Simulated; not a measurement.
Level of theory: DFT PBE, scalar-relativistic, plane waves, PAW. All cells share a 420 eV cutoff and Γ-centred k meshes spaced about 0.3 Å⁻¹ or finer (0.25 for metals, 2π included). No spin polarisation.

These are static total energies at zero pressure.

Compare these two cells of Li₄BrF₃, each relaxed at this level.

1.

```yaml
crystal:
  lattice:
    - [3.50139, 0.00000, 0.00000]
    - [0.00000, 7.27747, 0.00000]
    - [0.00000, 0.00000, 4.04449]
  atoms:
    - { symbol: Li, position: [0.00000, 0.19503, 0.06278] }
    - { symbol: Li, position: [0.50000, 0.00000, 0.54631] }
    - { symbol: Li, position: [0.00000, 0.80497, 0.06278] }
    - { symbol: Li, position: [0.50000, 0.50000, 0.29254] }
    - { symbol: Br, position: [0.00000, 0.50000, 0.76868] }
    - { symbol: F, position: [0.50000, 0.21040, 0.25301] }
    - { symbol: F, position: [0.00000, 0.00000, 0.76087] }
    - { symbol: F, position: [0.50000, 0.78960, 0.25301] }
```

2.

```yaml
crystal:
  lattice:
    - [3.66070, 0.00000, 0.00000]
    - [0.00000, 3.48475, 5.25482]
    - [0.00000, -3.48475, 5.25482]
  atoms:
    - { symbol: Li, position: [0.50000, 0.29247, 0.29247] }
    - { symbol: Li, position: [0.50000, 0.77620, 0.77620] }
    - { symbol: Li, position: [0.00000, 0.87146, 0.44660] }
    - { symbol: Li, position: [0.00000, 0.44660, 0.87146] }
    - { symbol: Br, position: [0.00000, 0.45236, 0.45236] }
    - { symbol: F, position: [0.00000, 0.77008, 0.77008] }
    - { symbol: F, position: [0.50000, 0.41763, 0.97319] }
    - { symbol: F, position: [0.50000, 0.97319, 0.41763] }
```

Question: Which form is favoured at zero pressure, and by what margin per atom?

Answer: Cell 1 is lower, by 28 meV/atom. Cell 1 has space group Pmm2 (No. 25), 12.9 Å³/atom and a gap of 4.83 eV on its mesh; cell 2 has space group Amm2 (No. 38), 16.8 Å³/atom and a gap of 4.01 eV. Counting Br or F atoms around Li (for each partner element, those within 1.25 times its shortest distance or 1.15 times the sum of covalent radii, where it is the nearest in units of that sum or under 1.3; a plus sign parts groups by distance over the sum of covalent radii; a slash parts the counts of unlike sites), cell 1 has Li 4/6 and cell 2 has Li 2+2/4. The denser one is the lower, and pressure would at first widen the difference. In cell 1, Li on a site of symmetry m has 3 F at 1.87–1.92 Å and 1 Br at 2.52 Å; around Br lie 6 Li at 2.52–2.75 Å; around F on a site of symmetry m lie 3 Li at 1.92–1.94 Å and 1 Li at 2.11 Å; 3 more sites not described. In cell 2, Li on a site of symmetry mm2 is surrounded by 2 F at 1.85 Å and 2 Br at 2.48 Å; around Br lie 4 Li at 2.48–2.63 Å; F on a site of symmetry mm2 is surrounded by 4 Li at 1.83–1.89 Å; 3 more sites not described. Both come from trial cells of a structure search, whose lowest cell (Pmn2_1, 13.3 Å³/atom) lies 23 meV/atom below the lower of the two.

Kohn–Sham gaps at this level usually fall short of measured ones. With atoms moved at random, cell 1 came back. Cell 2 had no clear such test and can be a saddle point. Some types were kept out of the candidates beforehand, so the set may lack a known form.

Timing: 3 of the runs behind this (PBE cell relaxation; inputs of 8 to 16 atoms) needed 31 to 70 s of wall time each, on one thread of Intel Xeon 6975P-C (Granite Rapids). Launch command: `dft run input.yaml --threads 1 --pin off --max-ram 2560MiB --backend cpu --events-out ev --progress --plain --runs-dir out`. The hosts were shared with other jobs. The program was a development build.
